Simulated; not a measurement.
# CuAs3: from a trial structure to a relaxed crystal

The calculation used DFT PBE, scalar-relativistic, plane waves, PAW. Cutoff 420 eV, Γ-centred k mesh, Gaussian smearing, no spin polarisation in the final step.

CuAs3 was placed on the A15 structure type (Pm-3n, No. 223), with Cu in place of Si, As in place of Cr, at a guessed volume.

```
Cu As
1.0
     5.38120    0.00000    0.00000
     0.00000    5.38120    0.00000
     0.00000    0.00000    5.38120
Cu As
2 6
Cartesian
  0.0000 0.0000 0.0000
  2.6906 2.6906 2.6906
  0.0000 2.6906 1.3453
  0.0000 2.6906 4.0359
  1.3453 0.0000 2.6906
  4.0359 0.0000 2.6906
  2.6906 4.0359 0.0000
  2.6906 1.3453 0.0000
```

Cell and atoms relax at zero pressure; the relaxation can't lower the symmetry of the start. After a coarse first stage the cell is made exact in the group found at 0.06 Å.

The zero of energy is the elements' standard structures at the same level; no fitted shifts are applied.

Problem. Which crystal results?

Solution. It keeps Pm-3n (No. 223). The result has the A15 structure. Conventional cell: a = 5.236 Å. Cu is coordinated by 12 As at 2.93 Å; around As lie 2 As at 2.62 Å, 4 Cu at 2.93 Å and 8 As at 3.21 Å.

```cif
data_structure
_symmetry_space_group_name_H-M 'Pm-3n'
_symmetry_Int_Tables_number 223
_cell_length_a 5.2362
_cell_length_b 5.2362
_cell_length_c 5.2362
_cell_angle_alpha 90.000
_cell_angle_beta 90.000
_cell_angle_gamma 90.000
_cell_volume 143.56
loop_
_atom_site_label
_atom_site_type_symbol
_atom_site_symmetry_multiplicity
_atom_site_Wyckoff_symbol
_atom_site_fract_x
_atom_site_fract_y
_atom_site_fract_z
_atom_site_occupancy
Cu1 Cu 2 a 0.00000 0.00000 0.00000 1
As1 As 6 c 0.00000 0.50000 0.25000 1
```

Problem. What are its volume, energy, density and gap?

Solution. The volume per atom is 17.95 Å³ and the density is 6.67 g/cm³. The energy over the elements is 0.53 eV/atom. The gap on the 8×8×8 mesh is 0 eV (a metal).

The final run used a 8×8×8 mesh on its 8-atom cell and 0.10 eV smearing. For metals, differences of a few meV/atom aren't resolved. Symmetry constrained the relaxation, so the result can be a saddle point. The steps took about 2.4 core-minutes in all.